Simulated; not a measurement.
**Equation of state of yttrium, bcc**

All numbers below come from DFT, PBE, plane waves (420 eV) with PAW, scalar-relativistic.

The cell is scaled uniformly from the relaxed one, with fractional coordinates and shape fixed. Energies are extrapolated to zero smearing, pressures are those at the given smearing. Magnetic state: spin not included.

| V (Å³/atom) | E − E₀ (meV/atom) | P (GPa) |
| --- | --- | --- |
| 29.132 | 64.1 | 5.94 |
| 30.456 | 26.0 | 3.63 |
| 31.780 | 5.5 | 1.67 |
| 33.105 | 0.1 | 0.00 |
| 34.429 | 7.4 | -1.42 |
| 35.753 | 25.5 | -2.63 |
| 37.077 | 52.8 | -3.66 |

Task: Fit a third-order Birch-Murnaghan equation.

Result: V₀ = 32.97 Å³/atom, B₀ = 39 GPa, B₀′ = 3.1.

Cost: 7 timed runs behind this (PBE equation of state) took 1.4 to 2.2 s of wall time each (median 1.8 s), on one thread (processor not recorded). The program was a development build.
